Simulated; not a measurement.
An input:

```yaml
crystal:
  lattice:
    - [3.1954997839, 0.0, 0.0]
    - [-1.5977498919, 2.7673839907, 0.0]
    - [0.0, 0.0, 4.8766129058]
  atoms:
    - { symbol: As, position: [0.3333333333, 0.6666666667, 0.25] }
    - { symbol: As, position: [0.6666666667, 0.3333333333, 0.75] }
hamiltonian:
  xc: pbe
  pseudopotentials:
    kind: paw
    paw:
      As: "pseudopotentials/As.paw"
basis:
  ecutwfc: 420
  fft_grid_basis: typed
kpoints:
  mp_grid: { grid: [13, 13, 8], shift: [0, 0, 0] }
magnetization:
  spin_polarized: false
scf:
  occupations: { method: fermi_dirac, width: 0.1 }
  lower_state_search: "off"
output:
  stress: true
```

Terminal output

```
Engine: dft, x86_64-unknown-linux-gnu
Pseudopotentials: kind: paw
Pseudopotential: As, paw, valence charge 15, recommended cutoff 420 eV (normal) 
Functional definition: PBE
  parameter kappa = 0.804
  parameter beta = 0.06672455060314922
  exchange = pbe_x(kappa = kappa, mu = beta*pi^2/3)
  correlation = pbe_c(beta = beta)
Crystal: 2 atoms, lattice volume = 43.125 Å³
Basis set: ecut = 420 eV, 869 PW (Γ)
Bands: 19, of which v1, the nominal top of the filled ones, is band 15 counted from 1 (14 counted from 0)
Symmetry: 24 space group operations
Space group: P63/mmc (ITA 194), of the structure as read, at distance tolerance 3.5e-5 Å
k-points: 105 of 1352
Non-local potential: As, projectors of the file, l = 0: 2, l = 1: 2, l = 2: 3, l = 3: 1
PAW form: soft (Blöchl's): semilocal exchange-correlation on the pseudo side does not see the compensation charge
PAW one-centre angular grid: As, 590 points (default); XC on 64 Gauss nodes
Initial density: superposition of atomic densities (neutral atoms: chi_scale 0, normalization atom), corrected by the library's trained network
Initial wavefunctions: pseudopotential atomic-orbital guess
Functional: x = pbe(κ = 0.804, μ = 0.2195149727645171), c = pbe(β = 0.06672455060314922)
SCF iter   1: F=—  HF=-9711.163957 eV  |F-HF|=—  |Δ(HF+E_count)|=         —  Δρ=1.36e-3  dr2=3.86e-4  ethr=1.77e-3  ⟨swp⟩=5.2  Hψ=8572  notcnv=0
SCF iter   2: F=—  HF=-9711.164016 eV  |F-HF|=—  |Δ(HF+E_count)|=   5.94e-5  Δρ=8.41e-4  dr2=1.54e-4  ethr=1.29e-6  ⟨swp⟩=2.0  Hψ=4230  notcnv=0
SCF iter   3: F=—  HF=-9711.164266 eV  |F-HF|=—  |Δ(HF+E_count)|=   2.50e-4  Δρ=2.21e-4  dr2=1.39e-5  ethr=5.14e-7  ⟨swp⟩=2.0  Hψ=3557  notcnv=0
SCF iter   4: F=—  HF=-9711.164255 eV  |F-HF|=—  |Δ(HF+E_count)|=   1.04e-5  Δρ=6.39e-5  dr2=1.47e-6  ethr=4.65e-8  ⟨swp⟩=2.0  Hψ=3558  notcnv=0
iter 5 did not close the SCF: its close was put off for the readings that it lacked (scf_convergence_deferred on its scf_iter line)
SCF iter   5: F=-9711.164253 eV  HF=-9711.164253 eV  |F-HF|=7.83e-9  |Δ(HF+E_count)|=   2.34e-6  Δρ=1.20e-5  dr2=2.66e-8  ethr=4.90e-9  ⟨swp⟩=2.0  Hψ=3562  notcnv=0
SCF iter   6: F=-9711.164253 eV  HF=-9711.164253 eV  |F-HF|=4.03e-9  |Δ(HF+E_count)|=   1.99e-8  Δρ=1.56e-6  dr2=8.90e-10  ethr=8.86e-11  ⟨swp⟩=2.0  Hψ=7487  notcnv=0
SCF 1 converged in 6 iterations: F = -9711.164253 eV  dr2 = 8.90e-10
SCF converged after 6 iterations
Free energy (F): -9711.164253 eV
Harris-Foulkes:  -9711.164253 eV  (|F-HF|=4.03e-9)
Internal energy: -9711.121591 eV  (E = F + TS)
E sigma→0 (E₀):  -9711.142922 eV
Entropy (-TS):   -0.042662 eV (-21.331 meV/atom)
Fermi energy:    10.454608 eV
--- Per-component energies (eV) ---
  E_band       = -468.035831
  E_kinetic    = 200.298892
  E_local      = -3131.390166  (includes V_loc(G=0)·N_el)
  E_nonlocal   = -1342.413759
  E_hartree    = 1746.698694
  E_xc         = -156.637184
  E_vxc        = -155.927536  (∫ρ·V_xc dr)
  E_paw        = -3667.822544  (= ΣΔE_a)
  E_vpaw       = 467.996861  (= ΣTr[D̂ρ^β])
  E_aug_tail   = 0.000018  (compensation charges beyond the density's cutoff)
  E_ewald      = -3359.855543
  E_smearing   = -0.042662  (= −TS)
  E_closure    = -0.000000  (closes the sum)
  Σ components = -9711.164253   (vs F -9711.164253, Δ=0.00e0)
--- Stress (GPa, compression-positive) ---
       -6.961985      -0.000000       0.000000
       -0.000000      -6.961985       0.000000
        0.000000       0.000000      -6.629228
  P = ⅓ Tr σ = -6.8511 GPa (-68.511 kbar)
```

Command:

```sh
dft run input.yaml --threads 1 --pin off --max-ram 3584MiB --backend cpu --events-out ev --progress --plain --runs-dir out
```

On 1 thread of Intel(R) Xeon(R) Platinum 8259CL CPU @ 2.50GHz (Skylake/Cascade Lake) (shared host) this took about 7.1 s of wall time and 6.6 s of CPU time.
